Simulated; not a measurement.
# Guessed and relaxed cells of In2Se3

The cell of In2Se3 is invented: sheets of the In2Se3 type stacked in turn (P-3m1, No. 164) (elements of the layers in order: In2Se3 (In2Se3 type), In2Se3 (In2Se3 type)). A sheet's type names the database crystal that the layer was cut from.

start.cif

```cif
data_structure
_symmetry_space_group_name_H-M 'P-3m1'
_symmetry_Int_Tables_number 164
_cell_length_a 4.1000
_cell_length_b 4.1000
_cell_length_c 19.9000
_cell_angle_alpha 90.000
_cell_angle_beta 90.000
_cell_angle_gamma 120.000
_cell_volume 289.70
loop_
_atom_site_label
_atom_site_type_symbol
_atom_site_symmetry_multiplicity
_atom_site_Wyckoff_symbol
_atom_site_fract_x
_atom_site_fract_y
_atom_site_fract_z
_atom_site_occupancy
In1 In 2 c 0.00000 0.00000 0.64196 1
In2 In 2 d 0.33333 0.66667 0.85302 1
Se1 Se 2 d 0.66667 0.33333 0.57915 1
Se2 Se 2 c 0.00000 0.00000 0.77010 1
Se3 Se 2 d 0.66667 0.33333 0.92085 1
```

Method: DFT PBE+D3(BJ), scalar-relativistic, plane waves, PAW. Cutoff 420 eV, Gaussian smearing, Γ-centred meshes. Cell and atoms relax on a converged mesh. The steps can't lower the symmetry of their start. No spin polarisation.

end.cif

```cif
data_structure
_symmetry_space_group_name_H-M 'P-3m1'
_symmetry_Int_Tables_number 164
_cell_length_a 4.0519
_cell_length_b 4.0519
_cell_length_c 19.3726
_cell_angle_alpha 90.000
_cell_angle_beta 90.000
_cell_angle_gamma 120.000
_cell_volume 275.45
loop_
_atom_site_label
_atom_site_type_symbol
_atom_site_symmetry_multiplicity
_atom_site_Wyckoff_symbol
_atom_site_fract_x
_atom_site_fract_y
_atom_site_fract_z
_atom_site_occupancy
In1 In 2 c 0.00000 0.00000 0.63907 1
In2 In 2 d 0.33333 0.66667 0.85559 1
Se1 Se 2 d 0.66667 0.33333 0.57438 1
Se2 Se 2 c 0.00000 0.00000 0.76954 1
Se3 Se 2 d 0.66667 0.33333 0.92409 1
```

The symmetry stays P-3m1 (No. 164). The volume per atom shrinks by 4.9 %, from 29.0 to 27.5 Å³. The shortest distance goes from 2.55 Å (In–Se) to 2.53 Å (In–Se).

| Property | Result |
| --- | --- |
| Volume per atom | 27.5 Å³ |
| Density | 5.6 g/cm³ |
| Formation energy | −0.486 eV/atom |
| Gap on the 12×12×2 mesh of the 10-atom cell | 0.29 eV |

Formation energies are uncorrected and refer to the elements' standard structures at the same level. Whether it is stable depends on the other phases of the system, which aren't compared here.

The last run used Gaussian smearing of 0.01 eV. Kohn–Sham gaps at this level usually fall short of measured ones. Small gaps are read on the mesh alone, and bands can cross between its points. A structure relaxed within its symmetry needn't be a true minimum. In all, the 2 runs took 17 min on 1 thread of Intel(R) Xeon(R) Processor @ 2.50GHz (Skylake/Cascade Lake), on a shared host.
